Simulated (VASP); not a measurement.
# Ni (P6_3/mmc) in VASP: a series of runs, part 2 of 2

VASP 6.6.1. Earlier steps stand in the parts before.

## 3. Relaxation of cell and atoms, RPBE, collinear spin, ferromagnetic start

INCAR reads:

```
PREC = Accurate
ENCUT = 600
EDIFF = 1E-7
ISMEAR = 0
SIGMA = 0.1
LREAL = False
LASPH = True
NELM = 100
ALGO = Normal
ISIF = 3
LWAVE = False
LCHARG = False
ISPIN = 2
MAGMOM = 1 1
LORBIT = 11
LMAXMIX = 4
GGA = RP
IBRION = 2
NSW = 90
EDIFFG = -0.005
```

KPOINTS reads:

```
Automatic mesh
0
Gamma
  21 21 10
```

POSCAR reads:

```
Ni
1.0
    2.4887455600      0.0000000000      0.0000000000
   -1.2443727800      2.1553168800      0.0000000000
    0.0000000000      0.0000000000      4.0641215000
Ni
2
Direct
    0.3333333300      0.6666666700      0.2500000000
    0.6666666700      0.3333333300      0.7500000000
```

Potentials or basis: VASP PAW PBE potentials, release 64 (Ni).

Launch:

```bash
$ cat potpaw_PBE.64/Ni/POTCAR > POTCAR
$ mpirun -np 1 vasp_std > vasp.out
```

OUTCAR:

```text
PREC = Accurate
   ENCUT = 600
   EDIFF = 1E-7
   ISMEAR = 0
   LREAL = False
   LASPH = True
   NELM = 100
   ISIF = 3
   ISPIN = 2
   LORBIT = 11
   GGA = RP
   IBRION = 2
   NSW = 90
   EDIFFG = -0.005

 ion  position               nearest neighbor table
   1  0.333  0.667  0.250-   2 2.49   2 2.49   2 2.49   2 2.49   2 2.49   2 2.49
   2  0.667  0.333  0.750-   1 2.49   1 2.49   1 2.49   1 2.49   1 2.49   1 2.49

  LATTYP: Found a hexagonal cell.
 ALAT       =     2.4887455600
 C/A-ratio  =     1.6330000002

  Lattice vectors:

 A1 = (   2.4887455600,   0.0000000000,   0.0000000000)
 A2 = (  -1.2443727800,   2.1553168800,   0.0000000000)
 A3 = (   0.0000000000,   0.0000000000,   4.0641215000)

Analysis of symmetry for initial positions (statically):
=====================================================================
 Subroutine PRICEL returns:
 Original cell was already a primitive cell.

 Routine SETGRP: Setting up the symmetry group for a
 hexagonal supercell.

 Subroutine GETGRP returns: Found 24 space group operations
 (whereof 12 operations were pure point group operations)
 out of a pool of 24 trial point group operations.

The static configuration has the point symmetry D_3d.
 The point group associated with its full space group is D_6h.

Analysis of symmetry for dynamics (positions and initial velocities):
=====================================================================
 Subroutine PRICEL returns:
 Original cell was already a primitive cell.

 Routine SETGRP: Setting up the symmetry group for a
 hexagonal supercell.

 Subroutine GETGRP returns: Found 24 space group operations
 (whereof 12 operations were pure point group operations)
 out of a pool of 24 trial point group operations.

The dynamic configuration has the point symmetry D_3d.
 The point group associated with its full space group is D_6h.

Analysis of structural, dynamic, and magnetic symmetry:
=====================================================================
 Subroutine PRICEL returns:
 Original cell was already a primitive cell.

 Routine SETGRP: Setting up the symmetry group for a
 hexagonal supercell.

 Subroutine GETGRP returns: Found 24 space group operations
[... 161 lines left out ...]
  --------------------------------------------------------------------------------------
  -------------------------------------------------------------------------------------
  Total        0.7664648      0.7664648      0.9343132      0.0000000      0.0000000      0.0000000
  in kB       56.3306126     56.3306127     68.6664731      0.0000000      0.0000000      0.0000000
  external PRESSURE =      60.4425661 kB  Pullay stress =       0.0000000 kB
[... 239 lines left out ...]
--------------------------------------- Ionic step        8  -------------------------------------------

 number of electron      20.0000013 magnetization       1.3087358

 Free energy of the ion-electron system (eV)
  ---------------------------------------------------
  ext. energy  EPLUGINS =         0.00000000
  ---------------------------------------------------
  free energy    TOTEN  =        -9.86318803 eV

  energy without entropy =       -9.83972607  energy(sigma->0) =       -9.85145705

 E-fermi :   9.0899     XC(G=0): -12.9321

 val. band max:        9.0895885749   @ k =   0.2857   0.1429   0.1000
 cond. band min:       9.0913101976   @ k =   0.1429   0.0000   0.2000
 fundamental gap:      0.0017216227
 Fermi energy:         9.0898781168

 spin component 1

 k-point     1 :       0.0000    0.0000    0.0000
  band No.  band energies     occupation
      1       0.2973      1.00000
      2       4.4106      1.00000
      3       6.6940      1.00000
      4       6.7931      1.00000
      5       6.7931      1.00000
      6       7.0420      1.00000
      7       7.0420      1.00000
      8       7.4407      1.00000
      9       7.4407      1.00000
     10       8.3232      1.00000
     11       8.3232      1.00000
     12       8.7785      0.99999
     13      14.4310      0.00000
     14      31.3715      0.00000
[... 403 lines left out ...]
      4       6.0877      1.00000
      5       6.7596      1.00000
      6       6.9167      1.00000
      7       7.2840      1.00000
      8       7.3295      1.00000
      9       7.6299      1.00000
     10       7.8637      1.00000
     11       8.4113      1.00000
     12      13.0533      0.00000
     13      15.0605      0.00000
     14      21.7838      0.00000
     15      24.3248      0.00000

 [... further k-points ...]

 spin component 2

 k-point     1 :       0.0000    0.0000    0.0000
  band No.  band energies     occupation
      1       0.2347      1.00000
      2       4.8293      1.00000
      3       7.4478      1.00000
      4       7.5103      1.00000
      5       7.5103      1.00000
      6       7.7791      1.00000
      7       7.7791      1.00000
      8       8.1514      1.00000
      9       8.1514      1.00000
     10       8.6853      1.00000
     11       9.0779      0.56749
     12       9.0779      0.56749
     13      14.8471      0.00000
     14      31.1903      0.00000
[... 444 lines left out ...]
  FREE ENERGIE OF THE ION-ELECTRON SYSTEM (eV)
  ---------------------------------------------------
  free  energy   TOTEN  =        -9.8631880337 eV

  energy  without entropy=       -9.8397260675  energy(sigma->0) =       -9.85145705

 reached required accuracy - stopping structural energy minimisation

 total charge

# of ion       s       p       d       tot
------------------------------------------
    1        0.481   0.467   8.297   9.245
    2        0.481   0.467   8.297   9.245
--------------------------------------------------
tot          0.962   0.934  16.594  18.491

 magnetization (x)

# of ion       s       p       d       tot
------------------------------------------
    1       -0.005  -0.026   0.702   0.670
    2       -0.005  -0.026   0.702   0.670
--------------------------------------------------
tot         -0.011  -0.052   1.404   1.341
```

OSZICAR:

```text
N       E                     dE             d eps       ncg     rms          rms(c)
DAV:   1     0.956962653859E+02    0.95696E+02   -0.10830E+04 17512   0.217E+03
DAV:   2    -0.910292935209E+01   -0.10480E+03   -0.99774E+02 17329   0.291E+02
[... 82 lines left out ...]
DAV:   3    -0.986319338171E+01    0.61070E-04   -0.19645E-04 17504   0.296E-01    0.170E-02
DAV:   4    -0.986319005643E+01    0.33253E-05   -0.10705E-06 20694   0.118E-02    0.885E-03
DAV:   5    -0.986318856593E+01    0.14905E-05   -0.31453E-07 21423   0.755E-03    0.220E-03
DAV:   6    -0.986318821510E+01    0.35083E-06   -0.63270E-08 10375   0.293E-03    0.762E-04
DAV:   7    -0.986318808657E+01    0.12853E-06   -0.16888E-08  8724   0.211E-03    0.294E-04
DAV:   8    -0.986318803372E+01    0.52850E-07   -0.19943E-09  8696   0.578E-04
   8 F= -.98631880E+01 E0= -.98514571E+01  d E =-.395459E-05  mag=     1.3087
```

CONTCAR:

```text
Ni
   1.00000000000000
     2.5107938024156899   -0.0000000000000000   -0.0000000000000000
    -1.2553969012078450    2.1744112180801749    0.0000000000000000
    -0.0000000000000000    0.0000000000000000    4.1225528433958987
  Ni
     2
Direct
     0.3333333300000021    0.6666666699999979    0.2500000000000000
     0.6666666699999979    0.3333333300000021    0.7500000000000000

  0.00000000E+00  0.00000000E+00  0.00000000E+00
  0.00000000E+00  0.00000000E+00  0.00000000E+00
```

Run time: 9 min. Hardware: 1 thread of Intel Xeon Platinum 8488C (Sapphire Rapids), shared host; peak memory 0.29 GiB.

What came out:

```yaml
Free_energy: -9.8632 eV
Relaxed_volume: 11.25 Å³/atom
Relaxed_cell: a = 2.511 Å, b = 2.511 Å, c = 4.123 Å, α = 90.00°, β = 90.00°, γ = 120.00°
Space_group_after_relaxing_to_0.05_Å: P6_3/mmc (No. 194)
Energy_gained_by_relaxing: 6.6 meV/atom
Ionic_steps: 8
Pressure_after_relaxing: 0.0 GPa
Band_gap_on_the_k_mesh: none (metal or under the smearing width)
Net_moment: 1.31 μB per cell
Site_moments: Ni +0.67 μB
Valence_electrons_inside_the_program's_atomic_spheres: Ni 9.24
```

Step by step:
```tsv
step	energy change (eV)	largest force (eV/Å)	pressure (GPa)	volume (Å³)
1	0.0000	0.0000	6.04	21.80
2	-0.0045	0.0000	-4.39	23.12
3	-0.0131	0.0000	-0.03	22.51
4	-0.0131	0.0000	0.09	22.50
5	-0.0132	0.0000	0.10	22.50
6	-0.0132	0.0000	0.11	22.49
7	-0.0132	0.0000	-0.10	22.52
8	-0.0132	0.0000	0.02	22.51
```

Final structure:
```
Ni
1.0
     2.51079    0.00000    0.00000
    -1.25540    2.17441    0.00000
     0.00000    0.00000    4.12255
Ni
2
Direct
  0.33333 0.66667 0.25000
  0.66667 0.33333 0.75000
```

Caveat: the PAW data sets were made with another functional, which shifts forces and pressure a little.

## 4. Relaxation of cell and atoms, PBEsol

Edit INCAR of step 3 so:

```diff
@@ -12,7 +12,3 @@
 LCHARG = False
-ISPIN = 2
-MAGMOM = 1 1
-LORBIT = 11
-LMAXMIX = 4
-GGA = RP
+GGA = PS
 IBRION = 2
```

KPOINTS is that of step 3.

POSCAR is that of step 3.

Potentials or basis: VASP PAW PBE potentials, release 64 (Ni).

Launch:

```bash
$ cat potpaw_PBE.64/Ni/POTCAR > POTCAR
$ mpirun -np 1 vasp_std > vasp.out
```

OUTCAR:

```text
PREC = Accurate
   ENCUT = 600
   EDIFF = 1E-7
   ISMEAR = 0
   LREAL = False
   LASPH = True
   NELM = 100
   ISIF = 3
   GGA = PS
   IBRION = 2
   NSW = 90
   EDIFFG = -0.005

 ion  position               nearest neighbor table
   1  0.333  0.667  0.250-   2 2.49   2 2.49   2 2.49   2 2.49   2 2.49   2 2.49
   2  0.667  0.333  0.750-   1 2.49   1 2.49   1 2.49   1 2.49   1 2.49   1 2.49

  LATTYP: Found a hexagonal cell.
 ALAT       =     2.4887455600
 C/A-ratio  =     1.6330000002

  Lattice vectors:

 A1 = (   2.4887455600,   0.0000000000,   0.0000000000)
 A2 = (  -1.2443727800,   2.1553168800,   0.0000000000)
 A3 = (   0.0000000000,   0.0000000000,   4.0641215000)

Analysis of symmetry for initial positions (statically):
=====================================================================
 Subroutine PRICEL returns:
 Original cell was already a primitive cell.
[... 232 lines left out ...]
     11      10.3911      1.96679
     12      10.3911      1.96679
     13      17.2211      0.00000
     14      34.1667      0.00000
[... 642 lines left out ...]
--------------------------------------- Ionic step        9  -------------------------------------------

 number of electron      19.9999993 magnetization

 Free energy of the ion-electron system (eV)
  ---------------------------------------------------
  ext. energy  EPLUGINS =         0.00000000
  ---------------------------------------------------
  free energy    TOTEN  =       -12.13125242 eV

  energy without entropy =      -12.08866282  energy(sigma->0) =      -12.10995762

 E-fermi :   9.7345     XC(G=0): -13.7280

 val. band max:        9.7344368624   @ k =   0.2857   0.2857   0.2000
 cond. band min:       9.7352880101   @ k =   0.4286   0.0952   0.0000
 fundamental gap:      0.0008511477
 Fermi energy:         9.7344781551

 k-point     1 :       0.0000    0.0000    0.0000
  band No.  band energies     occupation
      1       0.4877      2.00000
      2       4.9848      2.00000
      3       7.6917      2.00000
      4       7.7983      2.00000
      5       7.7983      2.00000
      6       8.0903      2.00000
      7       8.0903      2.00000
      8       8.5831      2.00000
      9       8.5831      2.00000
     10       9.3422      2.00000
     11       9.5976      1.94714
     12       9.5976      1.94714
     13      15.9693      0.00000
     14      32.9752      0.00000
[... 420 lines left out ...]
  FREE ENERGIE OF THE ION-ELECTRON SYSTEM (eV)
  ---------------------------------------------------
  free  energy   TOTEN  =       -12.1312524235 eV

  energy  without entropy=      -12.0886628244  energy(sigma->0) =      -12.10995762

 reached required accuracy - stopping structural energy minimisation
```

OSZICAR:

```text
N       E                     dE             d eps       ncg     rms          rms(c)
DAV:   1     0.954308955817E+02    0.95431E+02   -0.10793E+04  8208   0.230E+03
DAV:   2    -0.119479653970E+02   -0.10738E+03   -0.10290E+03  8088   0.307E+02
DAV:   3    -0.145121885455E+02   -0.25642E+01   -0.24765E+01  9096   0.685E+01
[... 77 lines left out ...]
DAV:   3    -0.121312640814E+02    0.14860E-03   -0.54668E-04  8130   0.502E-01    0.253E-02
DAV:   4    -0.121312528128E+02    0.11269E-04   -0.45647E-06 11834   0.294E-02    0.364E-03
DAV:   5    -0.121312526736E+02    0.13911E-06   -0.29419E-07  8330   0.643E-03    0.177E-03
DAV:   6    -0.121312524471E+02    0.22656E-06   -0.32519E-08  4548   0.259E-03    0.208E-04
DAV:   7    -0.121312524235E+02    0.23551E-07   -0.45564E-09  4092   0.999E-04
   9 F= -.12131252E+02 E0= -.12109958E+02  d E =-.742677E-05
```

CONTCAR:

```text
Ni
   1.00000000000000
     2.4376655354646806   -0.0000000000000000    0.0000000000000000
    -1.2188327677323403    2.1110802810353442    0.0000000000000000
    -0.0000000000000000   -0.0000000000000000    4.0247825818567939
  Ni
     2
Direct
     0.3333333300000021    0.6666666699999979    0.2500000000000000
     0.6666666699999979    0.3333333300000021    0.7500000000000000

  0.00000000E+00  0.00000000E+00  0.00000000E+00
  0.00000000E+00  0.00000000E+00  0.00000000E+00
```

It took 3.9 min on 1 thread of Intel Xeon Platinum 8488C (Sapphire Rapids), shared host; peak memory 0.23 GiB.

Results:

```yaml
Free_energy: -12.1313 eV
Relaxed_volume: 10.36 Å³/atom
Relaxed_cell: a = 2.438 Å, b = 2.438 Å, c = 4.025 Å, α = 90.00°, β = 90.00°, γ = 120.00°
Space_group_after_relaxing_to_0.05_Å: P6_3/mmc (No. 194)
Energy_gained_by_relaxing: 19.0 meV/atom
Ionic_steps: 9
Pressure_after_relaxing: 0.0 GPa
Band_gap_on_the_k_mesh: none (metal or under the smearing width)
```

The path:
```tsv
step	energy change (eV)	largest force (eV/Å)	pressure (GPa)	volume (Å³)
1	0.0000	0.0000	-10.31	21.80
2	0.0045	0.0000	13.58	19.66
3	-0.0375	0.0000	-0.03	20.72
4	-0.0375	0.0000	0.22	20.69
5	-0.0380	0.0000	0.19	20.70
6	-0.0381	0.0000	0.15	20.70
7	-0.0381	0.0000	0.20	20.70
8	-0.0380	0.0000	-0.25	20.74
9	-0.0381	0.0000	0.01	20.71
```

Final structure:
```
CELL_PARAMETERS angstrom
2.43767 0.00000 0.00000
-1.21883 2.11108 0.00000
0.00000 0.00000 4.02478
ATOMIC_POSITIONS crystal
Ni 0.33333 0.66667 0.25000
Ni 0.66667 0.33333 0.75000
```

Caveat: the PAW data sets were made with another functional, which shifts forces and pressure a little; the run has no spin polarisation.

## 5. Overview

| level | spin | cutoff (eV) | gap on the mesh (eV) | pressure (GPa) | moment (μB) | relaxed volume (Å³/atom) |
| --- | --- | --- | --- | --- | --- | --- |
| PBEsol | collinear, ferromagnetic start | 580 | none | 0.0 | 1.24 | 10.40 |
| RPBE | collinear, ferromagnetic start | 600 | none | 0.0 | 1.31 | 11.25 |
| PBEsol | off | 600 | none | 0.0 | - | 10.36 |

Alike in all rows: task relaxation of cell and atoms; potentials or basis VASP PAW PBE potentials, release 64 (Ni); cell relaxed; k mesh 21 × 21 × 10; smearing gaussian 0.1 eV.

Caveats: the PAW data sets were made with another functional, which shifts forces and pressure a little.

Total energies depend on the potentials used, so only differences within one code and one set of settings carry meaning.
